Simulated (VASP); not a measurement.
The system is ScS.

```
Sc S
1.0
     0.00000    2.58998    2.58998
     2.58998    0.00000    2.58998
     2.58998    2.58998    0.00000
Sc S
1 1
Cartesian
  0.0000 0.0000 0.0000
  2.5900 2.5900 2.5900
```

The cell was built by a generator and needn't be a form met in nature.

| Quantity | Value |
| --- | --- |
| Program | VASP 6.6.1 |
| Task | relaxation of cell and atoms |
| Functional | PBE |
| Potentials or basis | VASP PAW PBE potentials, release 64 (Sc_sv, S) |
| Cutoff | 520 eV |
| k mesh | 7 × 7 × 7 |
| Occupations | gaussian, width 0.15 eV |
| Spin | no spin polarisation |

At the start: pressure 2.7 GPa; volume 17.37 Å³/atom.

Task: How do energy, volume and symmetry change on relaxing?

Result: Over 3 steps the energy falls by 3.4 meV/atom and the volume is 17.79 Å³/atom (+2.4 %); space group Fm-3m (No. 225, to 0.05 Å).

The path:
| step | energy change (eV) | largest force (eV/Å) | pressure (GPa) | volume (Å³) |
| --- | --- | --- | --- | --- |
| 1 | 0.0000 | 0.0000 | 2.69 | 34.75 |
| 2 | -0.0033 | 0.0000 | -1.62 | 36.24 |
| 3 | -0.0067 | 0.0000 | 0.49 | 35.59 |

Final structure:
```
Sc S
1.0
     0.00000    2.61064    2.61064
     2.61064    0.00000    2.61064
     2.61064    2.61064    0.00000
Sc S
1 1
Direct
  0.00000 0.00000 0.00000
  0.50000 0.50000 0.50000
```

Timing: the PBE cell relaxation behind this (2 atoms in its input) took 19 s of wall time on one MPI rank of Intel Xeon Platinum 8375C (Ice Lake). Launch command: `mpirun -np 1 vasp_std > vasp.out`. The host was shared with other jobs, which can slow a run.
